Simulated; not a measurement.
Sn3GeO8 (R-3) at 3 levels of theory

One geometry, relaxed with PBE; plane waves with PAW potentials, scalar-relativistic. No spin polarisation. Gaps are the least over mesh and band path; pressure is positive in compression.

```cif
data_structure
_symmetry_space_group_name_H-M 'R-3:H'
_symmetry_Int_Tables_number 148
_cell_length_a 7.0964
_cell_length_b 7.0964
_cell_length_c 8.9640
_cell_angle_alpha 90.000
_cell_angle_beta 90.000
_cell_angle_gamma 120.000
_cell_volume 390.94
loop_
_atom_site_label
_atom_site_type_symbol
_atom_site_symmetry_multiplicity
_atom_site_Wyckoff_symbol
_atom_site_fract_x
_atom_site_fract_y
_atom_site_fract_z
_atom_site_occupancy
Sn1 Sn 9 e 0.50000 0.50000 0.00000 1
Ge1 Ge 3 a 0.00000 0.00000 0.00000 1
O1 O 6 c 0.33333 0.66667 0.01828 1
O2 O 18 f 0.92610 0.38507 0.22334 1
```

| level | cutoff (eV) | k mesh | gap (eV) | pressure (GPa) |
| --- | --- | --- | --- | --- |
| PBE | 420 | 6×6×6 | 0.60 | 0.0 |
| r2SCAN | 500 | 6×6×6 | 1.14 | -9.1 |
| PBEsol | 420 | 6×6×6 | 0.54 | -6.9 |

The cell was found from a structure generator's guess, not taken from experiment.

Wall-clock times with 12 atoms in the input, where recorded: PBE cell relaxation, 58 s; PBEsol single point, 2.2 min; PBE single point, 2.2 min; r2SCAN single point, 3.7 min. They ran on one thread of Arm Neoverse V2. Each time covers all that its run computed. The hosts were shared, and the program was a development build.
